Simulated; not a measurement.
Computed properties of In₄P₃N (ordering on zincblende)

All numbers come from a plane-wave code. The calculation is non-magnetic, and the structure need not be a phase that has been made.

The cell is an ordered 8-atom cell of In₄P₃N on the zincblende lattice (Pmm2); cell and atoms were relaxed with r2SCAN. The symmetry is Pmm2 (No. 25, orthorhombic); a = 4.010 Å, b = 8.092 Å, c = 5.627 Å in the conventional setting, 22.83 Å³ an atom. N is surrounded by 4 In at 2.20–2.29 Å; In is surrounded by 2 N at 2.29 Å and 2 P at 2.55 Å; P is surrounded by 4 In at 2.51–2.55 Å; In is surrounded by 1 N at 2.20 Å and 3 P at 2.53–2.59 Å; P is surrounded by 4 In at 2.53–2.59 Å; In is surrounded by 4 P at 2.51–2.53 Å.

```
N In P
1.0
     4.01022    0.00000    0.00000
     0.00000    8.09222    0.00000
     0.00000    0.00000    5.62732
N In P
1 4 3
Direct
  0.00000 0.00000 0.00289
  0.50000 0.00000 0.80725
  0.00000 0.77833 0.22837
  0.50000 0.50000 0.72791
  0.00000 0.22167 0.22837
  0.50000 0.76766 0.50186
  0.00000 0.50000 0.00150
  0.50000 0.23234 0.50186
```

Relaxed lattice by functional, symmetry kept:
```csv
functional,k mesh,a (Å),b (Å),c (Å),volume (Å³/atom)
PBE,6×4×4,4.048,8.159,5.687,23.48
r2SCAN,6×4×4,4.010,8.092,5.627,22.83
```

On this one geometry the levels give:

| level | k mesh | gap (eV) | kind | edges | least direct gap (eV) | rough cost |
| --- | --- | --- | --- | --- | --- | --- |
| PBE | 6×4×4 | none (overlap 0.04) | – | – | – | 60 core-seconds |
| PBE+SOC | 6×4×4 | none (overlap 0.03) | – | – | – | 4 core-minutes |
| r2SCAN | 6×4×4 | none (overlap 0.02) | – | – | – | 60 core-seconds |
| HSE06 | 4×2×4 | 0.11 | indirect | Y → Γ | 0.14 | 9 core-minutes |

All runs use a smearing of 0.02 eV.
Wave cutoffs: 420 eV, 500 eV (r2SCAN).
Points off the special ones are mesh points or PBE's searched band edges, reused at the other levels.
Costs come from shared machines and give only the order; PBE's includes the band path. The runs had 4 threads of Intel(R) Xeon(R) Platinum 8488C (Sapphire Rapids), with other jobs on the host.

With HSE06 the valence top lies at Y and the conduction bottom at Γ, 0.11 eV higher; the smallest vertical gap, at Γ, is 0.14 eV. With PBE+SOC the bands overlap by 0.03 eV (counted from 1, band 72 peaks at Y and band 73 bottoms out at Γ–Z (0.10 of the way from Γ)): no gap. With so small a gap spin-orbit coupling can invert the bands, which the size of the gap doesn't show: the edges may have crossed and parted again.

Direct and least gap lie within 0.04 eV at some levels, so the kind of gap isn't settled.

Only the levels marked +SOC include spin-orbit coupling.

Gaps or overlaps of about a tenth of an eV are at the limit of these meshes: between the points read a gap can be smaller or closed.

The meshes of the hybrids are coarse, so their gaps aren't converged to the digits shown.
